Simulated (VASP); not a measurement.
Write the native input for VASP 6.6.1 that does the following.

- Task: work function
- Functional: PBE
- Potentials or basis: VASP PAW PBE potentials, release 64 (C, W_sv)
- Cutoff: 520 eV
- k mesh: 17 × 17 × 1
- Occupations: methfessel-paxton, width 0.1 eV
- Spin: no spin polarisation
- Further INCAR settings: ALGO = Fast; EDIFF = 1e-06

The structure of W6C7 lies in POSCAR:

```
W6C7                                    
1.0
    2.9060000000      0.0000000000      0.0000000000
   -1.4530000000      2.5166698234      0.0000000000
    0.0000000000      0.0000000000     31.0220000000
  C               W             
     7     6
Direct
     0.3333333332999970    0.6666666667000030    0.2322662703972652
     0.3333333332999970    0.6666666667000030    0.3170071008616410
     0.3333333332999970    0.6666666667000030    0.4080754119670530
     0.3333333332999970    0.6666666667000030    0.5000000000000000
     0.3333333332999970    0.6666666667000030    0.5919245880329469
     0.3333333332999970    0.6666666667000030    0.6829928991383589
     0.3333333332999970    0.6666666667000030    0.7677337296027348
     0.0000000000000000    0.0000000000000000    0.2678771566593754
     0.0000000000000000    0.0000000000000000    0.3616771280120354
     0.0000000000000000    0.0000000000000000    0.4539005280063957
     0.0000000000000000    0.0000000000000000    0.5460994719936041
     0.0000000000000000    0.0000000000000000    0.6383228719879646
     0.0000000000000000    0.0000000000000000    0.7321228433406245
```

The cell was built by a generator and needn't be a form met in nature.

One way to write it, as run:

INCAR

```
ALGO = Fast
EDIFF = 1E-6
ENCUT = 520
GGA = PE
ISIF = 2
ISMEAR = 1
KPAR = 4
LASPH = True
LCHARG = True
LREAL = False
LVACPOTAV = True
LVHAR = True
LWAVE = False
NELM = 100
PREC = Accurate
SIGMA = 0.1
```

KPOINTS

```
k-points
0
Gamma
  17 17 1
```

Potentials or basis: VASP PAW PBE potentials, release 64 (C, W_sv).

Launch:

```console
$ cat potpaw_PBE.64/C/POTCAR potpaw_PBE.64/W_sv/POTCAR > POTCAR
$ mpirun -np 4 vasp_std > vasp.out
```

It gave:

* Largest force: 0.009 eV/Å
* Band gap on the k mesh: none (metal or under the smearing width)

It took 13 min on 4 MPI ranks on Intel(R) Xeon(R) Platinum 8375C CPU @ 2.90GHz (Ice Lake), with other jobs on the host, peak memory 0.6 GiB a rank.
